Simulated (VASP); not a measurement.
# Mg2Si in VASP: work function with LDA

Aim: the work function of Mg2Si with LDA.

Program: VASP 6.6.1. These are calculated values, not measurements. Logs are shortened: lines on timing, memory, paths and dates and some standing lists are left out, and cuts for length are marked.

**1. The slab as given**

The cell holds a slab with vacuum, 15 atoms: a = 4.420 Å, b = 4.420 Å, c = 30.238 Å, α = 90.00°, β = 90.00°, γ = 120.00°.

The cell was built by a generator and needn't be a form met in nature.

**2. Work function, LDA**

The input, INCAR:

```
ALGO = Normal
DIPOL = 0.5 0.5 0.500
EDIFF = 1E-6
ENCUT = 520
IDIPOL = 3
ISIF = 2
ISMEAR = 0
KPAR = 4
LASPH = True
LCHARG = True
LDIPOL = True
LREAL = False
LVACPOTAV = True
LVHAR = True
LWAVE = False
NELM = 60
PREC = Accurate
SIGMA = 0.03
```

The input, KPOINTS:

```
k-points
0
Gamma
  7 7 1
```

The input, POSCAR:

```
Mg2Si                                   
1.0
    4.4195022100      0.0000000000      0.0000000000
   -2.2097511500      3.8274011900      0.0000000000
    0.0000000000      0.0000000000     30.2382659600
  Mg              Si            
    10     5
Direct
     0.0000000000000000    0.0000000000000000    0.2372332288842759
     0.3333330000000032    0.6666669999999968    0.2916706232507870
     0.6666669999999968    0.3333330000000032    0.3503703250280488
     0.0000000000000000    0.0000000000000000    0.4105250990893936
     0.3333330000000032    0.6666669999999968    0.4702050406010739
     0.6666669999999968    0.3333330000000032    0.5297916893989256
     0.0000000000000000    0.0000000000000000    0.5894749009106065
     0.3333330000000032    0.6666669999999968    0.6496296749719511
     0.6666669999999968    0.3333330000000032    0.7083293767492130
     0.0000000000000000    0.0000000000000000    0.7627667711157241
     0.6666669999999968    0.3333330000000032    0.2595476020370081
     0.3333330000000032    0.6666669999999968    0.3807061328556993
     0.0000000000000000    0.0000000000000000    0.5000000000000000
     0.6666669999999968    0.3333330000000032    0.6192938671443008
     0.3333330000000032    0.6666669999999968    0.7404491379629923
```

Potentials or basis: VASP PAW LDA potentials, release 64 (Mg, Si).

Command:

```console
cat potpaw_LDA.64/Mg/POTCAR potpaw_LDA.64/Si/POTCAR > POTCAR
mpirun -np 4 vasp_std > vasp.out
```

OUTCAR:

```text
EDIFF = 1E-6
   ENCUT = 520
   ISIF = 2
   ISMEAR = 0
   LASPH = True
   LREAL = False
   NELM = 60
   PREC = Accurate

 ion  position               nearest neighbor table
   1  0.000  0.000  0.237-  11 2.64  11 2.64  11 2.64   2 3.04   2 3.04   2 3.04
   2  0.333  0.667  0.292-  12 2.69  11 2.73  11 2.73  11 2.73   1 3.04   1 3.04   1 3.04   3 3.11
                             3 3.11   3 3.11
   3  0.667  0.333  0.350-  12 2.71  12 2.71  12 2.71  11 2.75   2 3.11   2 3.11   2 3.11   4 3.13
                             4 3.13   4 3.13
   4  0.000  0.000  0.411-  13 2.71  12 2.71  12 2.71  12 2.71   5 3.13   5 3.13   5 3.13   3 3.13
                             3 3.13   3 3.13
   5  0.333  0.667  0.470-  13 2.71  13 2.71  13 2.71  12 2.71   6 3.12   6 3.12   6 3.12   4 3.13
                             4 3.13   4 3.13
   6  0.667  0.333  0.530-  13 2.71  13 2.71  13 2.71  14 2.71   5 3.12   5 3.12   5 3.12   7 3.13
                             7 3.13   7 3.13
   7  0.000  0.000  0.589-  13 2.71  14 2.71  14 2.71  14 2.71   6 3.13   6 3.13   6 3.13   8 3.13
                             8 3.13   8 3.13
   8  0.333  0.667  0.650-  14 2.71  14 2.71  14 2.71  15 2.75   9 3.11   9 3.11   9 3.11   7 3.13
                             7 3.13   7 3.13
   9  0.667  0.333  0.708-  14 2.69  15 2.73  15 2.73  15 2.73  10 3.04  10 3.04  10 3.04   8 3.11
                             8 3.11   8 3.11
  10  0.000  0.000  0.763-  15 2.64  15 2.64  15 2.64   9 3.04   9 3.04   9 3.04
  11  0.667  0.333  0.260-   1 2.64   1 2.64   1 2.64   2 2.73   2 2.73   2 2.73   3 2.75
  12  0.333  0.667  0.381-   2 2.69   4 2.71   4 2.71   4 2.71   5 2.71   3 2.71   3 2.71   3 2.71

  13  0.000  0.000  0.500-   4 2.71   7 2.71   6 2.71   6 2.71   6 2.71   5 2.71   5 2.71   5 2.71

  14  0.667  0.333  0.619-   9 2.69   7 2.71   7 2.71   7 2.71   6 2.71   8 2.71   8 2.71   8 2.71

  15  0.333  0.667  0.740-  10 2.64  10 2.64  10 2.64   9 2.73   9 2.73   9 2.73   8 2.75

  LATTYP: Found a hexagonal cell.
 ALAT       =     4.4195022100
 C/A-ratio  =     6.8420072042

  Lattice vectors:

 A1 = (   4.4195022100,   0.0000000000,   0.0000000000)
 A2 = (  -2.2097511500,   3.8274011900,   0.0000000000)
 A3 = (   0.0000000000,   0.0000000000,  30.2382659600)

Analysis of symmetry for initial positions (statically):
=====================================================================
 Subroutine PRICEL returns:
 Original cell was already a primitive cell.

 Routine SETGRP: Setting up the symmetry group for a
 hexagonal supercell.

 Subroutine GETGRP returns: Found 12 space group operations
 (whereof 12 operations were pure point group operations)
 out of a pool of 24 trial point group operations.

The static configuration has the point symmetry D_3d.

Analysis of symmetry for dynamics (positions and initial velocities):
=====================================================================
 Subroutine PRICEL returns:
 Original cell was already a primitive cell.

 Routine SETGRP: Setting up the symmetry group for a
 hexagonal supercell.

 Subroutine GETGRP returns: Found 12 space group operations
 (whereof 12 operations were pure point group operations)
 out of a pool of 24 trial point group operations.

The dynamic configuration has the point symmetry D_3d.

 Subroutine INISYM returns: Found 12 space group operations
 (whereof 12 operations are pure point group operations),
 and found     1 'primitive' translations

----------------------------------------------------------------------------------------

                                     Primitive cell

  volume of cell :     511.4866

  direct lattice vectors                    reciprocal lattice vectors
     4.419502210  0.000000000  0.000000000     0.226269827  0.130636948  0.000000000
    -2.209751150  3.827401190  0.000000000     0.000000000  0.261273891  0.000000000
     0.000000000  0.000000000 30.238265960     0.000000000  0.000000000  0.033070679

  length of vectors
     4.419502210  4.419502236 30.238265960     0.261273892  0.261273891  0.033070679

  position of ions in fractional coordinates (direct lattice)
     0.000000000  0.000000000  0.237233229
     0.333333000  0.666667000  0.291670623
     0.666667000  0.333333000  0.350370325
     0.000000000  0.000000000  0.410525099
     0.333333000  0.666667000  0.470205041
     0.666667000  0.333333000  0.529791689
     0.000000000  0.000000000  0.589474901
     0.333333000  0.666667000  0.649629675
     0.666667000  0.333333000  0.708329377
     0.000000000  0.000000000  0.762766771
     0.666667000  0.333333000  0.259547602
     0.333333000  0.666667000  0.380706133
     0.000000000  0.000000000  0.500000000
     0.666667000  0.333333000  0.619293867
     0.333333000  0.666667000  0.740449138

  ion indices of the primitive-cell ions
   primitive index   ion index
                 1           1
                 2           2
                 3           3
                 4           4
                 5           5
                 6           6
                 7           7
                 8           8
                 9           9
                10          10
                11          11
                12          12
                13          13
                14          14
                15          15

----------------------------------------------------------------------------------------

 KPOINTS: k-points

Automatic generation of k-mesh.
 Grid dimensions read from file:
 generate k-points for:    7    7    1

 Generating k-lattice:

  Cartesian coordinates                     Fractional coordinates (reciprocal lattice)
     0.032324261  0.018662421  0.000000000     0.142857143  0.000000000  0.000000000
     0.000000000  0.037324842  0.000000000     0.000000000  0.142857143  0.000000000
     0.000000000  0.000000000  0.033070679     0.000000000  0.000000000  1.000000000

  Length of vectors
     0.037324842  0.037324842  0.033070679

  Shift w.r.t. Gamma in fractional coordinates (k-lattice)
     0.000000000  0.000000000  0.000000000

 Subroutine IBZKPT returns following result:
 ===========================================

 Found      8 irreducible k-points:

 Following reciprocal coordinates:
            Coordinates               Weight
  0.000000  0.000000  0.000000      1.000000
  0.142857  0.000000  0.000000      6.000000
  0.285714  0.000000  0.000000      6.000000
  0.428571  0.000000  0.000000      6.000000
  0.142857  0.142857  0.000000      6.000000
  0.285714  0.142857  0.000000     12.000000
  0.428571  0.142857  0.000000      6.000000
  0.285714  0.285714  0.000000      6.000000
   k-points           NKPTS =      8   k-points in BZ     NKDIM =      8   number of bands    NBANDS=     28
   number of dos      NEDOS =    301   number of ions     NIONS =     15
   total plane-waves  NPLWV = 311040
   dimension x,y,z NGX =    36 NGY =   36 NGZ =  240
   dimension x,y,z NGXF=    72 NGYF=   72 NGZF=  480
   ions per type =              10   5
   NGX,Y,Z   is equivalent  to a cutoff of  13.54, 13.54, 13.19 a.u.
   NGXF,Y,Z  is equivalent  to a cutoff of  27.08, 27.08, 26.39 a.u.
 SYSTEM =  unknown system
   PREC   = accura    normal or accurate (medium, high low for compatibility)
   ISTART =      0    job   : 0-new  1-cont  2-samecut
   ICHARG =      2    charge: 1-file 2-atom 10-const
   ISPIN  =      1    spin polarized calculation?
   LNONCOLLINEAR =      F non collinear calculations
   LSORBIT =      F    spin-orbit coupling
   LASPH  =      T    aspherical Exc in radial PAW
   ENCUT  =  520.0 eV  38.22 Ry    6.18 a.u.   8.22  8.22 56.22*2*pi/ulx,y,z
   NELM   =     60;   NELMIN=  2; NELMDL= -5     # of ELM steps
   EDIFF  = 0.1E-05   stopping-criterion for ELM
   LREAL  =      F    real-space projection
   EDIFFG = 0.1E-04   stopping-criterion for IOM
   NSW    =      0    number of steps for IOM
   IBRION =     -1    ionic relax: 0-MD 1-quasi-New 2-CG
   NFREE  =      0    steps in history (QN), initial steepest desc. (CG)
   ISIF   =      2    stress and relaxation
   ISYM   =      2    0-nonsym 1-usesym 2-fastsym
   POTIM  = 0.5000    time-step for ionic-motion
   TEBEG  =    0.0;   TEEND  =   0.0 temperature during run
   PSTRESS=    0.0 pullay stress
   NELECT =      40.0000    total number of electrons
   NUPDOWN=      -1.0000    fix difference up-down
   EMIN   =  10.00;   EMAX   =-10.00  energy-range for DOS
   EFERMI =   0.00;   METHOD = LEGACY
   ISMEAR =     0;   SIGMA  =   0.03  broadening in eV -4-tet -1-fermi 0-gaus
   EFERMI_NEDOS =   21; number of points for ismear=-14 and -15
   IALGO  =     38    algorithm
   IMIX   =      4    mixing-type and parameters
     AMIX     =   0.40;   BMIX     =  1.00
     AMIX_MAG =   1.60;   BMIX_MAG =  1.00
  volume/ion in A,a.u.               =      34.10       230.11
  Fermi-wavevector in a.u.,A,eV,Ry     =   0.700084  1.322967  6.668453  0.490117
  Thomas-Fermi vector in A             =   1.784140
   LORBIT       =      0    0 simple, 1 ext, 2 COOP (PROOUT), +10 PAW based schemes
   GGA     = CA    functional components
   LHFCALC =     F    Hartree Fock is set to
   AEXX    =    0.0000 exact exchange contribution
   IVDW    =     0    specifies the selected vdW correction
   LEPSILON=     F    determine dielectric tensor
   LRPA    =     F    only Hartree local field effects (RPA)
 non-spin polarized calculation
 Gauss-broadening in eV      SIGMA  =   0.03
  energy-cutoff  :      520.00
  volume of cell :      511.49
 maximum number of plane-waves:     13823
 NGX is ok and might be reduce to    36
   NGX = 17   NGY = 17   NGZ =113

 number of electron      40.0000001 magnetization

 dipolmoment           0.000000      0.000000      0.000613 electrons x Angstroem

 Free energy of the ion-electron system (eV)
  ---------------------------------------------------
  ext. energy  EPLUGINS =         0.00000000
  ---------------------------------------------------
  free energy    TOTEN  =       -49.12788194 eV

  energy without entropy =      -49.12788194  energy(sigma->0) =      -49.12788194

 E-fermi :   1.0375     XC(G=0):  -5.9948

 val. band max:        0.8722354487   @ k =   0.0000   0.0000   0.0000
 cond. band min:       1.2678372190   @ k =   0.4286   0.0000   0.0000
 fundamental gap:      0.3956017703
 Fermi energy:         1.0374839782

 k-point     1 :       0.0000    0.0000    0.0000
  band No.  band energies     occupation
      1      -8.3142      2.00000
      2      -8.0938      2.00000
      3      -7.7528      2.00000
      4      -7.3420      2.00000
      5      -7.0028      2.00000
      6      -3.6784      2.00000
[... 20 lines left out ...]
     27       3.2405      0.00000
     28       3.4721      0.00000
[... 187 lines left out ...]
 k-point     8 :       0.2857    0.2857    0.0000
  band No.  band energies     occupation
      1      -6.6807      2.00000
      2      -6.5615      2.00000
      3      -6.4081      2.00000
      4      -6.2682      2.00000
      5      -6.2390      2.00000
      6      -3.3375      2.00000
[... 20 lines left out ...]
     27       3.8474      0.00000
     28       3.8660      0.00000

------------------------ aborting loop because EDIFF is reached ----------------------------------------

  FORCE on cell =-STRESS in cart. coord.  units (eV):
  Direction    XX          YY          ZZ          XY          YZ          ZX
  --------------------------------------------------------------------------------------
  -------------------------------------------------------------------------------------
  Total       -1.1024652     -1.1024652     -0.0757819      0.0000000      0.0000000      0.0000000
  in kB       -3.4533551     -3.4533551     -0.2373789      0.0000000      0.0000000      0.0000000
  external PRESSURE =      -2.3813630 kB  Pullay stress =       0.0000000 kB

 VOLUME and BASIS-vectors are now :
 -----------------------------------------------------------------------------
  energy-cutoff  :      520.00
  volume of cell :      511.49
      direct lattice vectors                 reciprocal lattice vectors
     4.419502210  0.000000000  0.000000000     0.226269827  0.130636948  0.000000000
    -2.209751150  3.827401190  0.000000000     0.000000000  0.261273891  0.000000000
     0.000000000  0.000000000 30.238265960     0.000000000  0.000000000  0.033070679

 POSITION                                       TOTAL-FORCE (eV/Angst)
 -----------------------------------------------------------------------------------
      0.00000      0.00000      7.17352         0.000000      0.000000      0.007234
     -0.00000      2.55160      8.81961         0.000000      0.000000      0.006261
      2.20975      1.27580     10.59459        -0.000000     -0.000000     -0.000496
      0.00000      0.00000     12.41357         0.000000      0.000000     -0.008737
     -0.00000      2.55160     14.21819         0.000000      0.000000     -0.005075
      2.20975      1.27580     16.01998         0.000000     -0.000000      0.005075
      0.00000      0.00000     17.82470         0.000000     -0.000000      0.008737
     -0.00000      2.55160     19.64367         0.000000      0.000000      0.000496
      2.20975      1.27580     21.41865        -0.000000     -0.000000     -0.006261
      0.00000      0.00000     23.06474         0.000000     -0.000000     -0.007234
      2.20975      1.27580      7.84827        -0.000000      0.000000     -0.008437
     -0.00000      2.55160     11.51189        -0.000000      0.000000      0.007193
      0.00000      0.00000     15.11913         0.000000      0.000000     -0.000000
      2.20975      1.27580     18.72637         0.000000      0.000000     -0.007193
     -0.00000      2.55160     22.38990         0.000000      0.000000      0.008437
 -----------------------------------------------------------------------------------
    total drift:                                0.000000     -0.000000      0.022153

  FREE ENERGIE OF THE ION-ELECTRON SYSTEM (eV)
  ---------------------------------------------------
  free  energy   TOTEN  =       -49.1278819389 eV

  energy  without entropy=      -49.1278819389  energy(sigma->0) =      -49.12788194

 vacuum level on the upper side and lower side of the slab         4.316         4.309
```

It took 61 s on 4 MPI ranks of Intel Xeon 6975P-C (Granite Rapids), shared host; peak memory 0.51 GiB.

What came out:

- Free energy: -49.1279 eV
- Largest force: 0.009 eV/Å
- Band gap on the k mesh: 0.40 eV, indirect (least direct gap 1.14 eV)
- Ionisation potential of the upper face: 3.44 eV

Forces on the atoms (eV/Å):
```
Mg   0.000  0.000  0.007
Mg   0.000  0.000  0.006
Mg   0.000  0.000  0.000
Mg   0.000  0.000 -0.009
Mg   0.000  0.000 -0.005
Mg   0.000  0.000  0.005
Mg   0.000  0.000  0.009
Mg   0.000  0.000  0.000
Mg   0.000  0.000 -0.006
Mg   0.000  0.000 -0.007
Si   0.000  0.000 -0.008
Si   0.000  0.000  0.007
Si   0.000  0.000  0.000
Si   0.000  0.000 -0.007
Si   0.000  0.000  0.008
```

A hybrid or GW would open this gap; LDA tends to underestimate it.
